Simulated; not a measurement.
The calculation used DFT PBE, scalar-relativistic, plane waves, PAW. All cells share a 420 eV cutoff and Γ-centred k meshes spaced at most about 0.3 Å⁻¹ (about 0.25 or finer for metals, 2π included). No spin polarisation.

Temperature and zero-point effects are left out.

Problem. Order these relaxed structures of Mg3TeSe2 by energy, lowest first, with the energy over the lowest of them.
A.

```
Mg Te Se
1.0
     3.89063    0.00000    0.00000
     0.00000    3.89063    0.00000
     0.00000    0.00000   11.73870
Mg Te Se
3 1 2
Direct
  0.50000 0.50000 0.00000
  0.00000 0.50000 0.40464
  0.50000 0.00000 0.59536
  0.00000 0.00000 0.00000
  0.00000 0.50000 0.63030
  0.50000 0.00000 0.36971
```

B.

```
Mg Te Se
1.0
     6.95334    0.00000    0.00000
    -3.47667    6.02177    0.00000
     0.00000    0.00000    3.54854
Mg Te Se
3 1 2
Direct
  0.50000 0.00000 0.00000
  0.00000 0.50000 0.00000
  0.50000 0.50000 0.00000
  0.00000 0.00000 0.50000
  0.66667 0.33333 0.50000
  0.33333 0.66667 0.50000
```

C.

```
Mg Te Se
1.0
     3.54244    2.04523    4.33077
    -3.54244    2.04523    4.33077
     0.00000   -4.09045    4.33077
Mg Te Se
3 1 2
Direct
  0.00000 0.50000 0.00000
  0.50000 0.00000 0.00000
  0.00000 0.00000 0.50000
  0.00000 0.00000 0.00000
  0.71281 0.71281 0.71281
  0.28719 0.28719 0.28719
```

Solution. A (0 meV/atom), C (135 meV/atom), B (231 meV/atom). Forms: A P-4m2; C R-3m; B P6/mmm. Counting Se or Te atoms around Mg (for each partner element, those within 1.25 times its shortest distance or 1.15 times the sum of covalent radii, where it is the nearest in units of that sum or under 1.3; a slash parts the counts of unlike sites): A has Mg 4/5; C has Mg 4; B has Mg 4. All come from invented guesses. The lowest form computed isn't among them: it has Te and Se ordered on rock salt sites, space group P-3m1 (No. 164), 22.8 Å³/atom and lies 179 meV/atom below the best shown.

No dispersion correction is applied, so the spacing and binding between layers, chains or molecules are poorly described (P-4m2), and this can change margins and order among such cells. Spin–orbit coupling, which can matter for Te, is left out. Cells relaxed within their symmetry can be saddle points. Some candidate types were left out of the draw beforehand, so a known form may be missing.
